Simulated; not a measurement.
SiS2, 3R-MoS2 type, relaxed with r2SCAN+rVV10, was run under altered settings. All numbers are computed, without spin polarisation but where a row says otherwise.

```xyz
3
Lattice="1.6133 0.9314 6.0099 -1.6133 0.9314 6.0099 0.0000 -1.8628 6.0099" Properties=species:S:1:pos:R:3 pbc="T T T"
Si    0.0000    0.0000    0.0000
S     0.0000    0.0000    7.4578
S     0.0000    0.0000    4.5620
```

The base run's other keys:
```yaml
kpoints:
  mp_grid: { grid: [4, 4, 4] }
hamiltonian:
  xc: hse06
scf:
  occupations: { method: fermi_dirac, width: 0.02 }
  n_extra_bands: 4
```

It takes 19 iterations with 1059 plane waves at 420 eV and 13 k points, and leaves a mean stress of +0.14 GPa. The gap over this mesh is 0.844 eV. It ran on 4 threads of Arm Neoverse N1, on a shared host.

Outcomes, with energy and stress as changes against the base:
```tsv
setting	outcome	ΔF (meV/atom)	Δ mean stress (GPa)	gap on the mesh (eV)	iterations	wall time
PBE hybrid, exx coeff 0.2, omega 0.1 1/Å	converged	–	+0.5	0.953	18	13 s
hamiltonian.xc: cam_b3lyp	converged	–	+0.9	3.553	21	15 s
PBE hybrid, exx coeff 0.1, omega 0.5 1/Å	converged	–	+2.4	0.213	19	12 s
PBE hybrid, exx coeff 0.5, omega 0.5 1/Å	converged	–	-1.3	0.704	25	13 s
scf.exx.q_mesh: [5, 5, 5]	refused	–	–	–	–	0.35 s
basis.ecutrho_ratio: 12	converged	0.0	0.0	0.844	18	15 s
```
A dash marks a value that wasn't obtained or can't be compared. Stress is positive in compression. The base took 12 s.

- PBE hybrid, exx coeff 0.2, omega 0.1 1/Å. That is 20 % exact exchange, screened with ω = 0.1 1/Å, against HSE06's 25 % screened at 0.208 1/Å. The mean stress moves by +0.5 GPa and the gap on the mesh by +0.109 eV (to 0.953). Totals of different functionals aren't comparable. The program warns that on this mesh the truncation of the exchange isn't bounded, so part of the change can be an error of the mesh.
- hamiltonian.xc: cam_b3lyp. The mean stress moves by +0.9 GPa and the gap on the mesh by +2.709 eV (to 3.553). It's another functional on the same cell, so totals aren't comparable.
- PBE hybrid, exx coeff 0.1, omega 0.5 1/Å. That is 10 % exact exchange, screened with ω = 0.5 1/Å, against HSE06's 25 % screened at 0.208 1/Å. The mean stress moves by +2.4 GPa and the gap on the mesh by -0.631 eV (to 0.213). Totals of different functionals aren't comparable.
- PBE hybrid, exx coeff 0.5, omega 0.5 1/Å. That is 50 % exact exchange, screened with ω = 0.5 1/Å, against HSE06's 25 % screened at 0.208 1/Å. The mean stress moves by -1.3 GPa and the gap on the mesh by -0.140 eV (to 0.704). Totals of different functionals aren't comparable.
- scf.exx.q_mesh: [5, 5, 5]. It is rejected at once. Error: invalid value for `scf.exx.q_mesh`: must divide elementwise kpoints.mp_grid.grid

Within 1 meV an atom, 0.1 GPa and 0.005 eV of the base stay: basis.ecutrho_ratio: 12.

The stress of a hybrid is loosely converged in these runs.

The meshes of the hybrids are coarse, so their gaps aren't converged to the digits shown.
